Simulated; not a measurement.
Zone-centre phonons of TaSO: input and output

These are results of an electronic-structure code, DFT PBE+D3(BJ), scalar-relativistic, plane waves, PAW, not measurements.

It can be run as:
```bash
dft run input.yaml --threads 1 --pin off --backend cpu --events-out ev --progress --plain --runs-dir out  # memory cap (--max-ram) not shown
```

Input (bare energies are in eV):
```yaml
crystal:
  lattice:
    - [3.186402459, 0.0, 0.0]
    - [-1.5932012295, 2.7595054762, 0.0]
    - [0.0, 0.0, 5.3440574134]
  atoms:
    - { symbol: Ta, position: [0.0, 0.0, -0.0363041497] }
    - { symbol: S, position: [0.3333333333, 0.6666666667, 0.2646250375] }
    - { symbol: O, position: [0.6666666667, 0.3333333333, 0.7716791122] }
basis:
  ecutwfc: 420
kpoints:
  mp_grid: { grid: [15, 15, 8] }
hamiltonian:
  xc: pbe
  dispersion: d3bj
scf:
  occupations: { method: fermi_dirac, width: 0.15 }
output:
  eigenvalues: true
phonons:
  method: dfpt
  eigenvectors: true
```

Results section of the output:
```
--- Phonons (Γ-DFPT): 6 representative perturbations + reference, on 488 of 1800 k-points (Σ response iterations 18) ---
  k mesh reduced under 2 symmetry operations, with k and −k counted as one. Each operation leaves every solved perturbation unchanged. A smaller set is not used because it would not reduce the number of displacements ...
  ASR residual: 1.782e-3 → 0.000e0 eV/Å²; symmetrization residual: 3.043e-5 eV/Å²
  pairwise dispersion correction: d3bj (s6 = 1.0, s8 = 0.7875, a1 = 0.4289, a2_bohr = 4.4407), with the weights of each atom's references fixed at the reference crystal's, and the forces and stress that the weights' published response gives ...
  ASR residual per site (eV/Å²): 1.78e-3 2.44e-4 2.90e-4
  Γ frequencies (cm⁻¹): 0.00 0.00 0.00 172.02 172.02 299.31 299.31 409.60 479.19
  non-analytic LO–TO correction: not included (Born effective charges unavailable; polar crystals: no LO–TO splitting at Γ)
```

The cell was built by swapping an element in a database structure (itself possibly hypothetical) and relaxing; it need not be the stable form of this composition. In a metal, frequencies and elastic constants depend on the k mesh and the smearing, soft modes and shear constants most. Spin polarisation was left out, and a magnetic state may lie lower. Spin–orbit coupling is left out, which can shift energies with elements as heavy as these.

Run time: the PBE+D3(BJ) phonon run behind this took 3.6 min of wall time on one thread (processor not recorded). The program was a development build.
